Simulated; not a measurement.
# A series in volume scale on YbN

Results calculated with an electronic-structure code, not measured. Periodic Kohn-Sham DFT of a crystal at fixed atoms, scaled to volume_scale times the given cell; pressure positive in compression, energy less spherical unpolarised free atoms, largest_vzz the field gradient of largest size among the nuclei.

The cell before it is scaled or strained (space group Fm-3m, No. 225):
```
YbN
1.0
      0.0000     2.4005     2.4005
      2.4005     0.0000     2.4005
      2.4005     2.4005     0.0000
Yb N
1 1
Direct
  0.00000 0.00000 0.00000
  0.50000 0.50000 0.50000
```

Settings of every row: method frozen-core PAW; functional PBE; relativity scalar; k mesh 14x14x14; filling fermi-dirac; smearing width 0.08 eV; wave cutoff 420 eV; paw set soft_2.

Atom start moment: 0 on all atoms.

Limits: no spin-orbit coupling on heavy atoms; open f shell, the state may not be the lowest; the cell comes from a prototype or a list of computed structures and needn't be the stable phase.

| row | volume scale | V (Å³/atom) | pressure (GPa) |
| --- | --- | --- | --- |
| 1 | 0.9405 | 13.01 | 9.957 |
| 2 | 0.97 | 13.418 | ? |
| 3 | 1 | 13.832 | 0.015 |
| 4 | 1.03 | 14.248 | -3.911 |
| 5 | 1.06 | 14.663 | -7.25 |

Question: what pressure should row 2 give?

Worked fit of pressure. Take u = (V_r/V)^(2/3) − 1 with V_r = 14.04 Å³ an atom, which is twice the finite (Eulerian) strain; such expansions in the strain, on which the Birch-Murnaghan equation of state is built, carry the rest volume and the bulk modulus. The shown rows have u = 0.05211, 0.01, -0.00976, -0.02853. Least squares give pressure = −2.0307 + 199.5 × u + 585.73 × u² GPa; a straight line predicts inner rows, each left out in turn, worse (root mean square 0.58 against 0.022 GPa). The rows lie off it by 0.001, -0.008, 0.011, -0.004 (root mean square 0.0071 GPa). The withheld row has u = 0.03067, so the fit gives −2.0307 + 199.5 × (0.03067) + 585.73 × (0.03067)² = 4.639 GPa.

The calculation gave 4.631 GPa. The fit lies 0.008 GPa (0.046 % of the column's range) above it; its largest miss of a shown row is 0.011 GPa.

Run times: 5 timed runs behind this (inputs of 2 atoms) took 4 to 12 s of wall time each (median 4.2 s), on one thread of Arm Neoverse V2. Launch command: `dft run input.yaml --threads 1 --pin off --max-ram 2048MiB --backend cpu --events-out ev --progress --plain --runs-dir out`. The hosts were shared, so the times are rough. The program was a development build.
